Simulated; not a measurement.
## Si₃Mo₅ at a changed volume: 97Mo nuclear quadrupole resonance

Cell: an entry of the Crystallography Open Database (COD), relaxed with PBE at fixed cell and then changed (volume scaled by 1.02, ions relaxed).

Space group I4/mcm (No. 140); a = 9.6837, c = 4.9325 Å.

```csv
site,Wyckoff,site symmetry,x,y,z
Si1,4a,422,0.0000,0.0000,0.2500
Si3,8h,m.2m,0.6672,0.1672,0.5000
Mo7,4b,-42m,0.5000,0.0000,0.7500
Mo9,16k,m..,0.0767,0.2242,0.0000
```

One atom of each set is listed; the run and its k-mesh use a cell of 16 atoms with edges of 7.28, 7.28, 7.28 Å.

All values are calculated (DFT, PBE, plane waves and PAW, scalar-relativistic, 420 eV cutoff, Γ-centred 8×8×8 k-points, Fermi–Dirac smearing 0.05 eV), not measured.

97Mo: I = 5/2, Q = 255.0 mb (year-2017 value). Static lattice, zero field.

Sites with a gradient: Mo7 (2 atoms; 10 Mo at 2.47–3.03 Å, 4 Si at 2.60 Å); Mo9 (8 atoms; 6 Si at 2.54–2.82 Å, 9 Mo at 2.73–3.24 Å).

(1) The simulated spectrum has lines at 0.930, 1.86, 6.41, 7.94, 14.3 MHz. Sort them into the sets that belong together, and say which site each set most likely comes from.

## Answers

(1) For I = 5/2 and η = 0 the lines are 3|C_Q|/20 and twice that; η pulls their ratio below 2. At large η the states mix, and weaker lines appear at sums of the main ones; lines under 5 % of the strongest are left out. Mo7: 0.930, 1.86 MHz (|C_Q| = 6.20 MHz, η = 0.00). Mo9: 6.41, 7.94, 14.3 MHz (|C_Q| = 28.8 MHz, η = 0.75).

The sites follow from the calculation. An axis of threefold or higher order runs through Mo7, so V_zz lies along it and η is zero.

The run finds no gap above 0.1 eV (a metal, or nearly one), so the gradients can move by 10 % or more with the k-mesh. Without spin–orbit coupling (the program notes it for Mo) the gradients can shift by some per cent, and by up to a factor of two, as the program warns.

The run behind this (16 atoms in its input) needed 34 s (wall time) on 4 threads of Intel Xeon Platinum 8375C (Ice Lake), with a peak memory of 1.7 GiB. Command: `dft run input.yaml --threads 4 --pin off --max-ram 8192MiB --backend cpu --events-out ev --progress --plain --runs-dir out`. The host was shared, and the program was a development build.
